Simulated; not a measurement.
Theory: DFT PBE, scalar-relativistic, plane waves, PAW. Settings: cutoff 420 eV, Γ-centred meshes spaced at most about 0.3 Å⁻¹, and about 0.25 Å⁻¹ or finer for metals (2π included), Gaussian smearing. No spin polarisation.

All energies are static (0 K, no zero-point motion).

Compare these two cells of CaZr2N2, each relaxed at this level.

A.

```xyz
5
Lattice="-1.7302 2.2692 5.2422 1.7302 -2.2692 5.2422 1.7302 2.2692 -5.2422" Properties=species:S:1:pos:R:3 pbc="T T T"
Ca    0.0000    0.0000    0.0000
Zr    0.0000    0.0000    7.2250
Zr    0.0000    0.0000    3.2593
N     0.0000    2.2692    3.3426
N     1.7302    0.0000    1.8995
```

B.

```xyz
10
Lattice="3.3019 0.0000 0.0000 -1.6510 2.8596 0.0000 0.0000 0.0000 16.8804" Properties=species:S:1:pos:R:3 pbc="T T T"
Ca    0.0000    0.0000    8.3817
Ca    0.0000    0.0000   16.8219
Zr    0.0000    1.9064    3.1146
Zr    1.6510    0.9532   11.5549
Zr    0.0000    1.9064   14.0933
Zr    1.6510    0.9532    5.6531
N     0.0000    1.9064    6.9267
N     1.6510    0.9532   15.3670
N     0.0000    0.0000    4.3560
N     0.0000    0.0000   12.7962
```

Task: Which would you expect to be lower, and how large is the difference?

Result: B is lower, by 42 meV/atom. A has space group Immm (No. 71), 16.5 Å³/atom and no gap on its mesh; B has space group P6_3mc (No. 186), 15.9 Å³/atom and no gap. Counting N atoms around Ca and Zr (those within 1.25 times the shortest such distance or 1.15 times the sum of covalent radii, 1.27 where that leaves under three; a slash parts the counts of unlike sites), A has Ca 4, Zr 4 and B has Ca 3, Zr 3/6. The denser one is the lower, and pressure would at first widen the difference. Both come from invented guesses.

Cells relaxed within their symmetry can be saddle points.
